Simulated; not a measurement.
Elements on the sites of an ideal zinc blende lattice, at a guessed lattice constant:

```yaml
crystal:
  lattice:
    - [-5.40400, 5.40400, 0.00000]
    - [-5.40400, 0.00000, 5.40400]
    - [0.00000, 5.40400, 5.40400]
  atoms:
    - { symbol: Al, position: [0.00000, 0.00000, 0.00000] }
    - { symbol: Al, position: [0.00000, 0.50000, 0.00000] }
    - { symbol: Al, position: [0.50000, 0.50000, 0.00000] }
    - { symbol: Al, position: [0.50000, 0.00000, 0.50000] }
    - { symbol: Al, position: [0.00000, 0.50000, 0.50000] }
    - { symbol: Al, position: [0.50000, 0.50000, 0.50000] }
    - { symbol: P, position: [0.87500, 0.87500, 0.37500] }
    - { symbol: P, position: [0.37500, 0.87500, 0.37500] }
    - { symbol: P, position: [0.87500, 0.37500, 0.37500] }
    - { symbol: P, position: [0.87500, 0.87500, 0.87500] }
    - { symbol: P, position: [0.37500, 0.37500, 0.37500] }
    - { symbol: P, position: [0.37500, 0.87500, 0.87500] }
    - { symbol: P, position: [0.87500, 0.37500, 0.87500] }
    - { symbol: P, position: [0.37500, 0.37500, 0.87500] }
    - { symbol: Tl, position: [0.50000, 0.00000, 0.00000] }
    - { symbol: Tl, position: [0.00000, 0.00000, 0.50000] }
```

Cell and atoms were relaxed without symmetry on coarser meshes and computed once more. Method: DFT PBE, scalar-relativistic, plane waves, PAW.

Settings: cutoff 420 eV, Γ-centred mesh 4×4×4 on the computed 16-atom cell, Gaussian smearing of 0.02 eV; no spin polarisation.

The relaxation ran on 2×2×2 (shifted) and then 3×3×3 k points with a smearing of 0.1 eV, from sites shaken by 0.02 Å.

What does the relaxation give?

A volume of 22.49 Å³/atom and a gap on the mesh of 0.82 eV. It lies 0.39 eV/atom below the elements' standard states (static lattices, no corrections for gases). The atoms leave their sites by 0.10 Å (root mean square) and 0.17 Å at most, and the cell stretches by up to 0.1 % at fixed volume.

```
Al P Tl
1.0
    -5.64614    5.64737    0.00424
    -5.64834    0.00205    5.64830
    -0.00446    5.64715    5.64588
Al P Tl
6 8 2
Direct
  0.00160 0.00110 0.99971
  0.00271 0.49867 0.00068
  0.50213 0.49877 0.00026
  0.50154 0.00104 0.49975
  0.00222 0.49871 0.50022
  0.50254 0.49884 0.50075
  0.86894 0.86697 0.36703
  0.39217 0.85971 0.39013
  0.87006 0.39575 0.36813
  0.89247 0.85958 0.89005
  0.37720 0.37531 0.37534
  0.36908 0.86687 0.86713
  0.87725 0.37534 0.87523
  0.37023 0.39553 0.86826
  0.50073 0.99926 0.99828
  0.00037 0.99950 0.49823
```

Spin-orbit coupling is left out, which matters for the bands of heavy elements.

Cost: 2 runs of about 2.5 core-minutes in all (earlier runs that led there not counted), on Arm Neoverse V2 (shared hosts).